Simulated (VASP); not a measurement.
# K: screened Coulomb integrals in one shell of a free atom (constrained RPA)

K, atom in box, 1 atom in the cell. PBE, constrained RPA for the effective Coulomb interaction; PAW potentials K_sv_GW (PBE set).

Empty bands asked for: 150; Cutoff of the response function (eV): 100.

## Input

INCAR.step1:
```
ENCUT    = 420            # plane-wave cutoff, eV
PREC     = Accurate       # precision mode
ISMEAR   = -1             # smearing method
SIGMA    = 0.1            # smearing width, eV
LASPH    = T              # aspherical terms in the spheres
EDIFF    = 1E-7           # SCF threshold, eV
GGA      = PE             # functional
ALGO     = Normal         # electronic algorithm
NELM     = 150            # most SCF steps
LWAVE    = T              # write WAVECAR
LCHARG   = F              # write CHGCAR
```

INCAR.step2, as INCAR.step1 but for:
```
- ALGO = Normal
- NELM = 150
+ ALGO = Exact
+ NELM = 1
+ NBANDS = 154
+ LOPTICS = T
```

INCAR.step3:
```
ENCUT    = 420            # plane-wave cutoff, eV
PREC     = Accurate       # precision mode
ISMEAR   = -1             # smearing method
SIGMA    = 0.1            # smearing width, eV
LASPH    = T              # aspherical terms in the spheres
GGA      = PE             # functional
ALGO     = CRPA           # electronic algorithm
NBANDS   = 156            # bands
ENCUTGW  = 100            # cutoff of the response function
PRECFOCK = Fast         
LOCALIZED_BASIS= BLOCH        
LWAVE    = F              # write WAVECAR
LCHARG   = F              # write CHGCAR
NCRPA_BANDS= 5            
NTARGET_STATES= 5             
```

INCAR.step4, as INCAR.step3 but for:
```
- NCRPA_BANDS = 5
```

KPOINTS:
```
k-points
0
Gamma
  1 1 1
```

POSCAR:
```
K
1.0
    7.5000000000      0.0000000000      0.0000000000
    0.0000000000      7.5000000000      0.0000000000
    0.0000000000      0.0000000000      7.5000000000
K
1
Direct
    0.5000000000      0.5000000000      0.5000000000
```

Commands (each step's output is kept before the next begins):
```
cat potpaw_PBE.64/K_sv_GW/POTCAR > POTCAR
cp INCAR.step1 INCAR
mpirun -np 4 vasp_std > vasp.out
cp INCAR.step2 INCAR
mpirun -np 4 vasp_std > vasp.out
cp INCAR.step3 INCAR
mpirun -np 4 vasp_std > vasp.out
rm WFULL*.tmp
cp INCAR.step4 INCAR
mpirun -np 4 vasp_std > vasp.out
```

## Result

- Screened Coulomb integral, mean over all pairs of the shell (eV): 5.31

Screened Coulomb integrals of the target levels:

| Left out of the screening | Number of target states | Screened Coulomb mean (eV) | Screened exchange between states (eV) | Bare exchange between states (eV) |
|---|---|---|---|---|
| partly filled shell | 1 | 5.31 | - | - |

Target levels:

| Band | Energy (eV) | Occupation |
|---|---|---|
| 5 | -2.21 | 0.50 |

Limits: the atom sits in a small periodic box, whose images bear on all the integrals, and no larger one was tried.

VASP 6.6.1 took 266 s on 4 cores (Intel Xeon Platinum 8259CL @ 2.50GHz (Skylake/Cascade Lake)), a shared host.
